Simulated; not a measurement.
Computed with an electronic-structure code, DFT PBE, scalar-relativistic, plane waves, PAW. All cells share a 420 eV cutoff and Γ-centred k meshes spaced at most about 0.3 Å⁻¹ (about 0.25 or finer for metals, 2π included). No spin polarisation.

All energies are static (0 K, no zero-point motion).

Two relaxed structures of HfHBr3:

1.

```xyz
5
Lattice="5.2642 0.0000 0.0000 0.0000 5.2642 0.0000 0.0000 0.0000 7.6852" Properties=species:S:1:pos:R:3 pbc="T T T"
Hf    2.6321    2.6321    6.2467
H     0.0000    0.0000    1.2166
Br    0.0000    0.0000    2.6501
Br    2.6321    0.0000    6.2559
Br    0.0000    2.6321    6.2559
```

2.

```xyz
5
Lattice="5.2377 0.0000 0.0000 0.0000 5.2377 0.0000 0.0000 0.0000 5.2377" Properties=species:S:1:pos:R:3 pbc="T T T"
Hf    2.6188    2.6188    2.6188
H     0.0000    0.0000    0.0000
Br    0.0000    2.6188    2.6188
Br    2.6188    2.6188    0.0000
Br    2.6188    0.0000    2.6188
```

Question: Which is lower in energy, and by how much?

Answer: Cell 2 is lower, by 117 meV/atom. Cell 1 has space group P4mm (No. 99), 42.6 Å³/atom and no gap on its mesh; cell 2 has the cubic perovskite type, space group Pm-3m (No. 221), 28.7 Å³/atom and no gap. Counting Br or H atoms around Hf (for each partner element, those within 1.25 times its shortest distance or 1.15 times the sum of covalent radii, where it is the nearest in units of that sum or under 1.3), cell 1 has Hf 4 and cell 2 has Hf 6. In cell 1, Hf is surrounded by 4 Br at 2.63 Å; H has 1 Br at 1.43 Å; Br on a site of symmetry 4mm has 1 H at 1.43 Å; 1 more site not described. In cell 2, Hf has 6 Br at 2.62 Å; H is surrounded by 12 Br at 3.70 Å (long against the sum of covalent radii); Br has 2 Hf at 2.62 Å, 4 H at 3.70 Å and 8 Br at 3.70 Å. Both come from invented guesses. The lowest form computed isn't among them: it has space group R3m (No. 160), 64.2 Å³/atom and lies 0.64 eV/atom below the best shown.

Weakly bound directions are ill-defined at this level, which has no dispersion term (P4mm), and this can change margins and order among such cells. These runs have no spin–orbit coupling, which can matter for Hf. H stands nearly free of neighbours here, and without spin polarisation the energy of such atoms comes out too high. With hydrogen, zero-point motion can shift such differences by 10 meV/atom or more. Cells relaxed within their symmetry can be saddle points. Some candidate types were left out of the draw beforehand, so a known form may be missing.
